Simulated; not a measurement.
Level of theory: DFT PBE, scalar-relativistic, plane waves, PAW. Settings: cutoff 420 eV, Γ-centred meshes spaced at most about 0.3 Å⁻¹, and about 0.25 Å⁻¹ or finer for metals (2π included), Gaussian smearing. No spin polarisation.

All energies are static (0 K, no zero-point motion).

**Question.** Order these relaxed structures of ScBSbP3 by energy, lowest first, with the energy over the lowest of them.
1.

Space group Pmmm (No. 47). a = 3.527 Å, b = 4.214 Å, c = 8.657 Å, α = 90.00°, β = 90.00°, γ = 90.00°
| atom | site | symmetry | x | y | z |
| --- | --- | --- | --- | --- | --- |
| Sc | 1a | mmm | 0.0000 | 0.0000 | 0.0000 |
| B | 1c | mmm | 0.0000 | 0.0000 | 0.5000 |
| Sb | 1g | mmm | 0.0000 | 0.5000 | 0.5000 |
| P | 2t | mm2 | 0.5000 | 0.5000 | 0.7386 |
| P | 1f | mmm | 0.5000 | 0.5000 | 0.0000 |

2.

Space group P4/mmm (No. 123). a = 4.984 Å, b = 4.984 Å, c = 5.342 Å, α = 90.00°, β = 90.00°, γ = 90.00°
```tsv
atom	site	symmetry	x	y	z
Sc	1b	4/mmm	0.0000	0.0000	0.5000
B	1c	4/mmm	0.5000	0.5000	0.0000
Sb	1a	4/mmm	0.0000	0.0000	0.0000
P	2e	mmm.	0.5000	0.0000	0.5000
P	1d	4/mmm	0.5000	0.5000	0.5000
```

3.

Space group Cmmm (No. 65). a = 4.930 Å, b = 9.976 Å, c = 5.703 Å, α = 90.00°, β = 90.00°, γ = 90.00°
| atom | site | symmetry | x | y | z |
| --- | --- | --- | --- | --- | --- |
| Sc | 2c | mmm | 0.5000 | 0.0000 | 0.5000 |
| B | 2a | mmm | 0.0000 | 0.0000 | 0.0000 |
| Sb | 2b | mmm | 0.5000 | 0.0000 | 0.0000 |
| P | 2d | mmm | 0.0000 | 0.0000 | 0.5000 |
| P | 4j | m2m | 0.5000 | 0.2695 | 0.5000 |

4.

Space group P-6m2 (No. 187). a = 6.452 Å, b = 6.452 Å, c = 3.086 Å, α = 90.00°, β = 90.00°, γ = 120.00°
```
atom  site  symmetry       x       y       z
  Sc    1a      -6m2  0.0000  0.0000  0.0000
   B    1c      -6m2  0.3333  0.6667  0.0000
  Sb    1e      -6m2  0.6667  0.3333  0.0000
   P    3k       mm2  0.0662  0.5331  0.5000
```

**Answer.** 4 (0 meV/atom), 3 (115 meV/atom), 1 (146 meV/atom), 2 (261 meV/atom). Cell 3 holds P–P units of three or more atoms (shortest 2.30 Å); cell 1 holds P–P units of three or more atoms (shortest 2.26 Å) (bonds between like non-metal atoms; other contacts aren't counted). All come from invented guesses. The lowest form computed isn't among them: it has space group P3m1 (No. 156), 21.7 Å³/atom and lies 0.50 eV/atom below the best shown. Even the lowest of the cells shown lies +0.54 eV/atom against the elements.

Spin–orbit coupling, which can matter for Sb, is left out. Cells relaxed within their symmetry can be saddle points. Some structure types and database cells were kept out of the candidates from the start, so a known form may be missing.
